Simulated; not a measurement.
# AuCl: pressure up to the limit of the methods

One table from this session's results is given with a row withheld; the runs are named, their logs left out.

Method: DFT PBE, with the methods named in each step.

## Starting point

The structure is cubic, space group Pm-3m (No. 221). Conventional cell: a = 2.760 Å, b = 2.760 Å, c = 2.760 Å, α = 90.00°, β = 90.00°, γ = 90.00°. Au (site symmetry m-3m) has 8 Cl at 2.39 Å in its first shell of neighbours. Cl (site symmetry m-3m) has 8 Au at 2.39 Å in its first shell of neighbours.

Structure file:

```cif
data_structure
_symmetry_space_group_name_H-M 'P 1'
_symmetry_Int_Tables_number 1
_cell_length_a 2.7604
_cell_length_b 2.7604
_cell_length_c 2.7604
_cell_angle_alpha 90.000
_cell_angle_beta 90.000
_cell_angle_gamma 90.000
_cell_volume 21.03
loop_
_atom_site_label
_atom_site_type_symbol
_atom_site_fract_x
_atom_site_fract_y
_atom_site_fract_z
_atom_site_occupancy
Au1 Au 0.00000 0.00000 0.00000 1
Cl1 Cl 0.50000 0.50000 0.50000 1
```

Whether this phase is the stable one at these pressures isn't tested.

Atoms are numbered in the order of the input: Au1, Cl2.

Set-up of the first run:

Contents of input.yaml:

```yaml
crystal:
  lattice:
    - [2.7604028564, 0.0, 0.0]
    - [0.0, 2.7604028564, 0.0]
    - [0.0, 0.0, 2.7604028564]
  atoms:
    - { symbol: Au, position: [0.0, 0.0, 0.0] }
    - { symbol: Cl, position: [0.5, 0.5, 0.5] }
kpoints:
  mp_grid: { grid: [14, 14, 14] }
scf:
  occupations: { method: fermi_dirac, width: 0.08 }
hamiltonian:
  xc: pbe
  pseudopotentials: { kind: paw }
output:
  forces: true
  stress: true
  write_density: true
  write_potential: true
  elf: true
  volumetric_format: npy
relax:
  f_tol: 0.005
  max_steps: 40
  cell: {}
```

Run with:

```bash
> dft run input.yaml --threads 1 --pin off --max-ram 2048MiB --backend cpu --events-out ev --progress --plain --runs-dir out
```

Among the steps run: Cell relaxed at zero pressure, PAW; Volume scaled by 1, PAW; Volume scaled by 0.95, PAW; Volume scaled by 0.95, PAW (core large); Volume scaled by 0.85, PAW; Volume scaled by 0.75, PAW; Volume scaled by 0.65, PAW; Volume scaled by 0.55, PAW; Volume scaled by 0.45, PAW; Volume scaled by 0.4, PAW; Volume scaled by 0.4, PAW (cutoff 300 eV).

One of the session's tables, all rows but one given; the rest of the session is left out.

```
             method  volume over the first  volume (Å³/atom)  pressure (GPa)
                PAW                      1            20.053           -0.02
                PAW                   0.95                 ?               ?
                PAW                   0.85            17.045           15.05
                PAW                   0.75            15.040           37.41
                PAW                   0.65            13.035           81.95
                PAW                   0.55            11.029          175.40
                PAW                   0.45             9.024          385.67
                PAW                    0.4             8.021          584.58
   PAW (core large)                   0.95            19.051            3.43
PAW (cutoff 300 eV)                    0.4             8.021          585.12
```

**Question.** Estimate the row for PAW, 0.95.

**Answer.** volume (Å³/atom): 19.051; pressure (GPa): 3.48.

To keep in mind: At pressures up to 585 GPa the PAW spheres may overlap and frozen cores may not hold, so those PAW values are rough without an all-electron check. Warnings in the runs' records: datasets by core, cutoff below recommended.

Timing: 11 timed runs behind this (inputs of 2 atoms) took 1.9 to 39 s of wall time each (median 3.6 s), on one thread of Arm Neoverse V1. The hosts were shared, and the program was a development build.
